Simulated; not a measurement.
Theory: DFT PBE, scalar-relativistic, plane waves, PAW. All cells share a 420 eV cutoff and Γ-centred k meshes spaced at most about 0.3 Å⁻¹ (about 0.25 or finer for metals, 2π included). Spin is collinear.

These are static total energies at zero pressure.

Two forms of ZrCrAu₂O₃ were relaxed alike.

A. (parallel moments up to 2.8 μB) Space group Cm (No. 8), monoclinic, a = 5.511 Å, b = 5.520 Å, c = 8.308 Å, β = 101.4°. Zr has 1 O at 1.81 Å, 4 O at 2.12–2.13 Å and 4 Cr at 3.17–3.19 Å; Cr is surrounded by 4 O at 2.09 Å, 1 Au at 2.61 Å, 1 Au at 2.95 Å and 4 Zr at 3.17–3.19 Å; Au on its first site is surrounded by 4 Au at 2.78 Å and 1 Cr at 2.95 Å; Au on its second site has 1 O at 2.27 Å, 1 Cr at 2.61 Å and 4 Au at 2.78 Å; O on a site of symmetry 1 is surrounded by 2 Cr at 2.09 Å and 2 Zr at 2.12–2.13 Å; 1 more site not described.

B. (parallel moments up to 1.9 μB) Space group P-6m2 (No. 187), hexagonal, a = 3.103 Å, c = 14.406 Å. Zr has 6 O at 2.15 Å and 6 Zr at 3.10 Å; around Cr lie 3 O at 1.79 Å, 6 Cr at 3.10 Å and 6 Au at 3.43 Å; Au has 2 O at 2.93–3.10 Å, 6 Au at 3.10 Å and 3 Cr at 3.43 Å; O on a site of symmetry 3m has 3 Zr at 2.15 Å, 1 O at 2.36 Å, 1 Au at 3.10 Å and 6 O at 3.10 Å; O on a site of symmetry -6m2 has 3 Cr at 1.79 Å and 2 Au at 2.93 Å.

Task: Which would you expect to be lower, and how large is the difference?

Result: A is lower, by 264 meV/atom. A has space group Cm (No. 8), 17.7 Å³/atom and no gap on its mesh; B has space group P-6m2 (No. 187), 17.2 Å³/atom and no gap. Counting O atoms around Au, Cr and Zr (those within 1.25 times the shortest such distance or 1.15 times the sum of covalent radii; a plus sign parts nearer from farther groups; the shortest distance is added where it is long for a bond; a slash parts the counts of unlike sites), A has Zr 1+4, Cr 4, Au 1/8 from 3.3 Å and B has Zr 6, Cr 3, Au 2 from 2.9 Å. The lower one is the more open, so pressure narrows the difference. Origin: A, invented, then shaken at random and relaxed again; B, invented. The two hold different spin states, and a Hubbard U can change their order.

No dispersion correction is applied, so the spacing and binding between layers, chains or molecules are poorly described (P-6m2), and this can change margins and order among such cells. These runs have no spin–orbit coupling, which can matter for Au. No Hubbard U is applied to the 3d shell of Cr. Another magnetic order may lie lower. Cells relaxed within their symmetry can be saddle points.
